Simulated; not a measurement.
## WO3 at a changed volume — field gradients at the nuclei

The cell is a structure deposited in the COD, relaxed with PBE at fixed cell and then changed (volume scaled by 0.96, ions relaxed).

```xyz
8
Lattice="5.4829 0.0000 0.0000 0.0000 5.4829 0.0000 0.0000 0.0000 3.6944" Properties=species:S:1:pos:R:3 pbc="T T T"
W     2.7414    0.0000    3.6926
W     0.0000    2.7414    0.0018
O     2.7414    0.0000    1.8465
O     0.0000    2.7414    1.8479
O     1.3707    4.1122    0.0000
O     4.1122    4.1122    0.0000
O     4.1122    1.3707    0.0000
O     1.3707    1.3707    0.0000
```

Atom numbers follow the list; atoms alike are taken as one site, whose name carries the number of the first.

Computed with an electronic-structure code: DFT, PBE, plane waves and PAW, scalar-relativistic, 420 eV cutoff, Γ-centred 6×6×8 k-points, Fermi–Dirac smearing 0.02 eV.

V_zz is the principal component of the electric field gradient with the largest magnitude, η = (V_xx − V_yy)/V_zz and C_Q = eQV_zz/h. Directions are in the Cartesian axes of the cell vectors above, for the atom listed; none is given where the gradient is under 0.02 or η is above 0.95.

Problem. What field gradients does the calculation give at each kind of site?

Solution. 

| site | first atom | first shell | V_zz (10²¹ V/m²) | η | direction of V_zz (x, y, z) |
| --- | --- | --- | --- | --- | --- |
| W | 1 | 6 O at 1.85–1.94 Å | -29.6 | 0.00 | 0.00 0.00 1.00 |
| O3 | 3 | 2 W at 1.85 Å, angle 180° | 1.28 | 0.00 | 0.00 0.00 1.00 |
| O5 | 5 | 2 W at 1.94 Å, angle 180° | 4.14 | 0.26 | 0.71 0.71 0.00 |

An axis of threefold or higher order runs through W and O3, so V_zz lies along it and η is zero. At O5 V_zz points along the line of its two bonds (within 1°).

Without spin–orbit coupling the gradients at and beside W can be off by some per cent, at some sites by more. The database positions were far from equilibrium, so the relaxed structure may not be the compound's real one.

Time and hardware: the run behind this (8 atoms in its input) took 22 s of wall time on one thread of Intel Xeon 6975P-C (Granite Rapids), with a peak memory of 0.57 GiB. Launch command: `dft run input.yaml --threads 1 --pin off --max-ram 3072MiB --backend cpu --events-out ev --progress --plain --runs-dir out`. The host was shared, so the time is rough. The program was a development build.
